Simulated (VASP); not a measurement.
**Mg2Ge (antifluorite): a r²SCAN single-point calculation in VASP**

INCAR

```
ISMEAR = -1
ISIF = 2
ENCUT = 520
LWAVE = .FALSE.
LREAL = .FALSE.
ALGO = Normal
LASPH = .TRUE.
IBRION = -1
LCHARG = .FALSE.
METAGGA = R2SCAN
PREC = Accurate
SIGMA = 0.02
NELM = 120
NBANDS = 16
EDIFF = 1E-7
NSW = 0
```

KPOINTS

```
KPOINTS created by Atomic Simulation Environment
0
Gamma
8 8 8
0 0 0
```

KPOINTS_OPT

```
special points
7
Reciprocal
0.0000000000 0.0000000000 0.0000000000 1
0.5000000000 0.0000000000 0.5000000000 1
0.6250000000 0.2500000000 0.6250000000 1
0.3750000000 0.3750000000 0.7500000000 1
0.5000000000 0.5000000000 0.5000000000 1
0.5000000000 0.2500000000 0.7500000000 1
0.0000000000 0.5000000000 0.5000000000 1
```

POSCAR

```
Ge Mg
 1.0000000000000000
     0.0000000000000000    3.1831012375449625    3.1831012375449625
     3.1831012375449625   -0.0000000000000000    3.1831012375449625
     3.1831012375449625    3.1831012375449625   -0.0000000000000000
 Ge  Mg
   1   2
Cartesian
 -0.0000000000000000  0.0000000000000000  0.0000000000000000
  1.5915506187724813  1.5915506187724813  1.5915506187724813
  4.7746518563174440  4.7746518563174440  4.7746518563174440
```

VASP ran with the recommended PBE PAW datasets (18 valence electrons in the cell).

Command

```
mpirun -np 1 vasp_std
```

OSZICAR

```
N       E                     dE             d eps       ncg     rms          rms(c)
DAV:   1     0.750858925962E+02    0.75086E+02   -0.92053E+03   984   0.200E+03
DAV:   2    -0.127068454705E+02   -0.87793E+02   -0.84506E+02  1008   0.446E+02
DAV:   3    -0.247221384689E+02   -0.12015E+02   -0.11971E+02  1160   0.926E+01
DAV:   4    -0.250796965056E+02   -0.35756E+00   -0.35752E+00  1104   0.167E+01
DAV:   5    -0.250874068479E+02   -0.77103E-02   -0.77101E-02  1240   0.264E+00    0.352E+00
DAV:   6    -0.232397152721E+02    0.18477E+01   -0.72609E-01  1096   0.576E+00    0.177E+00
DAV:   7    -0.232191993136E+02    0.20516E-01   -0.32586E-01  1104   0.251E+00    0.673E-01
DAV:   8    -0.232287599785E+02   -0.95607E-02   -0.51677E-02  1216   0.357E+00    0.227E-01
DAV:   9    -0.232273500886E+02    0.14099E-02   -0.15641E-03  1200   0.646E-01    0.109E-01
DAV:  10    -0.232268952622E+02    0.45483E-03   -0.18419E-03  1272   0.723E-01    0.246E-02
DAV:  11    -0.232268890560E+02    0.62062E-05   -0.48114E-05  1208   0.958E-02    0.630E-03
DAV:  12    -0.232268905453E+02   -0.14893E-05   -0.31040E-06  1096   0.138E-02    0.187E-03
DAV:  13    -0.232268901022E+02    0.44310E-06   -0.17196E-07   984   0.588E-03    0.379E-04
DAV:  14    -0.232268900990E+02    0.32014E-08   -0.23398E-08   664   0.211E-03
   1 F= -.23226890E+02 E0= -.23226890E+02  d E =-.105226E-06
       N       E                     dE             ncg
DAV:   1    -0.267151887422E+02   -0.45258E+04      224
DAV:   2    -0.621452394040E+03   -0.59474E+03      232
DAV:   3    -0.699507355477E+03   -0.78055E+02      304
DAV:   4    -0.701607571167E+03   -0.21002E+01      304
DAV:   5    -0.701656286556E+03   -0.48715E-01      304
DAV:   6    -0.701657519515E+03   -0.12330E-02      304
DAV:   7    -0.701657591247E+03   -0.71731E-04      320
DAV:   8    -0.701657593700E+03   -0.24531E-05      264
DAV:   9    -0.701657593860E+03   -0.16027E-06      272
DAV:  10    -0.701657593866E+03   -0.58997E-08      224
```

From OUTCAR

```
k-points           NKPTS =     29   k-points in BZ     NKDIM =     29   number of bands    NBANDS=     16

   NELECT =      18.0000    total number of electrons

   dimension x,y,z NGX =    36 NGY =   36 NGZ =   36
   dimension x,y,z NGXF=    72 NGYF=   72 NGZF=   72

  energy-cutoff  :      520.00
  volume of cell :       64.50
      direct lattice vectors                 reciprocal lattice vectors
     0.000000000  3.183101238  3.183101238    -0.157079515  0.157079515  0.157079515
     3.183101238  0.000000000  3.183101238     0.157079515 -0.157079515  0.157079515
     3.183101238  3.183101238  0.000000000     0.157079515  0.157079515 -0.157079515

 k-points in reciprocal lattice and weights: KPOINTS created by Atomic Simulation Env
   0.00000000  0.00000000  0.00000000       0.002
   0.12500000  0.00000000  0.00000000       0.016
   0.25000000  0.00000000  0.00000000       0.016
   0.37500000  0.00000000  0.00000000       0.016
   0.50000000  0.00000000  0.00000000       0.008
   0.12500000  0.12500000  0.00000000       0.012
   0.25000000  0.12500000  0.00000000       0.047
   0.37500000  0.12500000  0.00000000       0.047
   ...

 E-fermi :   3.6676

 k-point     1 :       0.0000    0.0000    0.0000
  band No.  band energies     occupation
      1     -20.7365      2.00000
      2     -20.7365      2.00000
      3     -20.7365      2.00000
      4     -20.7162      2.00000
      5     -20.7162      2.00000
      6      -6.7267      2.00000
      7       3.4498      1.99996
      8       3.4499      1.99996
      9       3.4499      1.99996
     10       5.1049      0.00000
     11       6.6206      0.00000
     12       6.6206      0.00000
     13       6.6206      0.00000
     14       9.9434      0.00000
     15       9.9434      0.00000
     16      10.7410      0.00000

 k-point     2 :       0.1250    0.0000    0.0000
  band No.  band energies     occupation
      1     -20.7364      2.00000
      2     -20.7362      2.00000
      3     -20.7362      2.00000
      4     -20.7161      2.00000
      5     -20.7161      2.00000
      6      -6.5897      2.00000
      7       2.1545      2.00000
      8       3.2886      2.00000
      9       3.2887      2.00000
     10       5.6175      0.00000
     11       6.9099      0.00000
     12       6.9099      0.00000
     13       7.2063      0.00000
     14       9.2048      0.00000
     15       9.2048      0.00000
     16      10.7960      0.00000

 k-point     3 :       0.2500    0.0000    0.0000
  band No.  band energies     occupation
      1     -20.7363      2.00000
      2     -20.7358      2.00000
      3     -20.7358      2.00000
      4     -20.7161      2.00000
      5     -20.7161      2.00000
      6      -6.2066      2.00000
      7       0.4187      2.00000
      8       2.9888      2.00000
      9       2.9888      2.00000
     10       5.3734      0.00000
     11       7.0736      0.00000
     12       7.0736      0.00000
     13       8.8285      0.00000
     14       9.1985      0.00000
     15       9.1985      0.00000
     16      10.1819      0.00000

 k-point     4 :       0.3750    0.0000    0.0000
  band No.  band energies     occupation
      1     -20.7361      2.00000
      2     -20.7353      2.00000
      3     -20.7353      2.00000
      4     -20.7159      2.00000
      5     -20.7159      2.00000
      6      -5.7010      2.00000
      7      -0.9589      2.00000
      8       2.7616      2.00000
      9       2.7616      2.00000
     10       5.0915      0.00000
     11       6.7217      0.00000
     12       6.7217      0.00000
     13       9.1156      0.00000
     14      10.5574      0.00000
     15      10.5574      0.00000
     16      11.3159      0.00000

 k-point     5 :       0.5000    0.0000    0.0000
  band No.  band energies     occupation
      1     -20.7361      2.00000
      2     -20.7351      2.00000
      3     -20.7351      2.00000
      4     -20.7159      2.00000
      5     -20.7159      2.00000
      6      -5.4229      2.00000
      7      -1.5346      2.00000
      8       2.6812      2.00000
      9       2.6813      2.00000
     10       4.9892      0.00000
     11       6.5512      0.00000
     12       6.5512      0.00000
     13       8.9560      0.00000
     14      12.2437      0.00000
     15      12.2437      0.00000
     16      12.7862      0.00000

 k-point     6 :       0.1250    0.1250    0.0000
  band No.  band energies     occupation
      1     -20.7366      2.00000
      2     -20.7360      2.00000
      3     -20.7360      2.00000
      4     -20.7163      2.00000
      5     -20.7160      2.00000
      6      -6.5438      2.00000
      7       2.2748      2.00000
      8       2.9260      2.00000
      9       2.9260      2.00000
     10       6.1043      0.00000
     11       6.2924      0.00000
     12       7.4418      0.00000
     13       7.4418      0.00000
     14       8.2796      0.00000
     15      10.1761      0.00000
     16      11.6447      0.00000

 k-point     7 :       0.2500    0.1250    0.0000
  band No.  band energies     occupation
      1     -20.7366      2.00000
      2     -20.7356      2.00000
      3     -20.7356      2.00000
      4     -20.7163      2.00000
      5     -20.7158      2.00000
      6      -6.2411      2.00000
      7       0.9269      2.00000
      8       2.5567      2.00000
      9       2.6145      2.00000
     10       5.9319      0.00000
     11       6.6614      0.00000
     12       7.2778      0.00000
     13       7.9373      0.00000
     14       9.2901      0.00000
     15      10.1307      0.00000
     16      11.2097      0.00000

 k-point     8 :       0.3750    0.1250    0.0000
  band No.  band energies     occupation
      1     -20.7363      2.00000
      2     -20.7353      2.00000
      3     -20.7351      2.00000
      4     -20.7162      2.00000
      5     -20.7157      2.00000
      6      -5.7644      2.00000
      7      -0.4852      2.00000
      8       2.1714      2.00000
      9       2.3627      2.00000
     10       5.6214      0.00000
     11       6.7684      0.00000
     12       7.6069      0.00000
     13       7.9159      0.00000
     14      10.4066      0.00000
     15      11.2142      0.00000
     16      11.5286      0.00000

 k-point     9 :       0.5000    0.1250    0.0000
  band No.  band energies     occupation
      1     -20.7360      2.00000
      2     -20.7352      2.00000
      3     -20.7349      2.00000
      4     -20.7161      2.00000
      5     -20.7158      2.00000
      6      -5.3717      2.00000
      7      -1.3326      2.00000
      8       1.8118      2.00000
      9       2.3929      2.00000
     10       5.5072      0.00000
     11       6.5591      0.00000
     12       7.1728      0.00000
     13       9.4252      0.00000
     14      10.4686      0.00000
     15      12.1554      0.00000
     16      12.6838      0.00000

 k-point    10 :      -0.3750    0.1250    0.0000
  band No.  band energies     occupation
      1     -20.7360      2.00000
      2     -20.7352      2.00000
      3     -20.7351      2.00000
      4     -20.7159      2.00000
      5     -20.7159      2.00000
      6      -5.4684      2.00000
      7      -1.1382      2.00000
      8       1.6620      2.00000
      9       2.6315      2.00000
     10       5.6670      0.00000
     11       6.6330      0.00000
     12       7.0145      0.00000
     13       9.6246      0.00000
     14      10.1523      0.00000
     15      11.1472      0.00000
     16      12.1554      0.00000

 k-point    11 :      -0.2500    0.1250    0.0000
  band No.  band energies     occupation
      1     -20.7362      2.00000
      2     -20.7355      2.00000
      3     -20.7354      2.00000
      4     -20.7161      2.00000
      5     -20.7159      2.00000
      6      -5.9353      2.00000
      7      -0.0468      2.00000
      8       1.7920      2.00000
      9       3.0020      2.00000
     10       5.9840      0.00000
     11       7.0270      0.00000
     12       7.1603      0.00000
     13       8.4363      0.00000
     14       8.5608      0.00000
     15      11.0595      0.00000
     16      11.6407      0.00000

 k-point    12 :      -0.1250    0.1250    0.0000
  band No.  band energies     occupation
      1     -20.7364      2.00000
      2     -20.7360      2.00000
      3     -20.7358      2.00000
      4     -20.7162      2.00000
      5     -20.7160      2.00000
      6      -6.3696      2.00000
      7       1.2999      2.00000
      8       2.3519      2.00000
      9       3.3190      2.00000
     10       6.1326      0.00000
     11       7.0018      0.00000
     12       7.0393      0.00000
     13       7.7903      0.00000
     14       8.2497      0.00000
     15       9.8538      0.00000
     16      11.6277      0.00000

 ...

  Total       -0.1058766     -0.1058766     -0.1058766      0.0000000     -0.0000000      0.0000000
  in kB       -2.6298402     -2.6298402     -2.6298402      0.0000000     -0.0000000      0.0000000
  external PRESSURE =      -2.6298402 kB  Pullay stress =       0.0000000 kB

 POSITION                                       TOTAL-FORCE (eV/Angst)
 -----------------------------------------------------------------------------------
      0.00000      0.00000      0.00000         0.000000      0.000000      0.000000
      1.59155      1.59155      1.59155        -0.000000     -0.000000      0.000000
      4.77465      4.77465      4.77465         0.000000      0.000000     -0.000000
 -----------------------------------------------------------------------------------
    total drift:                               -0.000000      0.000000      0.000000

  FREE ENERGIE OF THE ION-ELECTRON SYSTEM (eV)
  ---------------------------------------------------
  free  energy   TOTEN  =       -23.2268900990 eV

  energy  without entropy=      -23.2268899938  energy(sigma->0) =      -23.22689005
```

```
gap between bands v and c : 0.44 eV
least direct gap          : 1.65 eV
pressure                  : -0.3 GPa
```

Band v is the last that the valence electrons fill when counted band by band, and c is the next.

The run took about 96 s on one core of a shared host (Intel Xeon Platinum 8488C) and held 0.22 GiB at most.
